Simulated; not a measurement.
**Strain and the gap of MgHfN2 (ordering on rocksalt)**

An ordered 4-atom cell of MgHfN2 on the rocksalt lattice (R-3m), relaxed with r2SCAN in a PAW code. It is trigonal, R-3m (No. 166); a = 3.181 Å, c = 15.351 Å in the conventional setting, 11.21 Å³ an atom. Mg has 6 N at 2.28 Å; Hf has 6 N at 2.20 Å; N has 3 Hf at 2.20 Å and 3 Mg at 2.28 Å.

The axes x, y and z are those of this cell:
```xyz
4
Lattice="1.5907 0.9184 5.1172 -1.5907 0.9184 5.1172 0.0000 -1.8368 5.1172" Properties=species:S:1:pos:R:3 pbc="T T T"
Mg    1.5907    0.9184    5.1172
Hf    0.0000    0.0000    7.6757
N     0.0000    0.0000    3.7706
N     0.0000    0.0000   11.5809
```

Unstrained: With PBE the valence top lies at Γ and the conduction bottom at F, 1.181 eV higher; the smallest vertical gap, at F, is 2.326 eV. With r2SCAN the valence top lies at Γ and the conduction bottom at F, 1.577 eV higher; the smallest vertical gap, at F, is 2.768 eV. HSE06 gives an indirect gap of 2.182 eV, from Γ to F; the least direct gap is 3.466 eV at F. Meshes: PBE 10×10×10, r2SCAN 10×10×10, HSE06 6×6×6. Strains are changes of length per length, and xy shears are angles. After each strain the atoms were relaxed again with r2SCAN within the symmetry that the strain leaves, so tilts or polar shifts that break it weren't tested; points keep the names that they have in the unstrained zone. No spin polarisation. The prototype was imposed, so other structures may be more stable.

Changes of the least gap in eV (an overlap counts as a negative gap):
```json
{"strain": "isotropic -4.0 % on every length", "volume change (%)": "-11.5", "space group": "R-3m", "PBE": "-0.358", "r2SCAN": "-0.361", "HSE06": "-0.363", "energy rise, r2SCAN (meV/atom)": "113.1"}
{"strain": "epitaxial -0.5 % in the xy plane, free normal strain +0.17 %", "volume change (%)": "-0.8", "space group": "R-3m", "PBE": "-0.050", "r2SCAN": "-0.049", "HSE06": "-0.051", "energy rise, r2SCAN (meV/atom)": "1.0"}
{"strain": "isotropic +3.0 % on every length", "volume change (%)": "+9.3", "space group": "R-3m", "PBE": "+0.199", "r2SCAN": "+0.197", "HSE06": "+0.196", "energy rise, r2SCAN (meV/atom)": "51.3"}
{"strain": "xy shear, engineering strain (angle) +2.0 %", "volume change (%)": "0.0", "space group": "P-1", "PBE": "-0.062", "r2SCAN": "-0.064", "HSE06": "-0.062", "energy rise, r2SCAN (meV/atom)": "2.6"}
```

Isotropic -4.0 % on every length. HSE06: the gap goes from 2.182 to 1.819 eV (-0.363 eV); with r2SCAN the top three valence levels at Γ, grouped 2+1 from the top over 128 meV, become 2+1 over 60 meV. Stress change with r2SCAN, compression positive: xx +32.95, yy +32.95, zz +27.47 GPa. For HSE06, dE_g/d ln V = 3.0 eV over this step.

Epitaxial -0.5 % in the xy plane, free normal strain +0.17 %. HSE06: the gap goes from 2.182 to 2.131 eV (-0.051 eV); with r2SCAN the top three valence levels at Γ, grouped 2+1 from the top over 128 meV, become 2+1 over 171 meV. Stress change with r2SCAN, compression positive: xx +2.79, yy +2.79, zz 0.00 GPa.

Isotropic +3.0 % on every length. HSE06: the gap goes from 2.182 to 2.378 eV (+0.196 eV); with r2SCAN the top three valence levels at Γ, grouped 2+1 from the top over 128 meV, become 2+1 over 170 meV. Stress change with r2SCAN, compression positive: xx -15.77, yy -15.77, zz -12.46 GPa. For HSE06, dE_g/d ln V = 2.2 eV over this step.

Xy shear, engineering strain (angle) +2.0 %. HSE06: the gap goes from 2.182 to 2.120 eV (-0.062 eV); with r2SCAN the top three valence levels at Γ, grouped 2+1 from the top over 128 meV, become 1+1+1 over 194 meV. Stress change with r2SCAN, compression positive: xx +0.01, yy +0.12, zz +0.04, xy -3.71, xz +0.70, yz +0.03 GPa.

Spin-orbit coupling is left out, which matters wherever the heavy atoms make up the band edges.

The splittings at Γ are without spin-orbit coupling, which regroups them where it is of like size or larger.

Wall time of the runs with 4 atoms in the input: PBE single point (5 runs), 8.6 to 32 s each; r2SCAN single point (5 runs), 19 to 78 s each; HSE06 single point (5 runs), 5.4 to 7.8 min each. They ran on 2 threads (processor not recorded). The times give a sense of scale, and aren't a controlled comparison. The program was a development build.
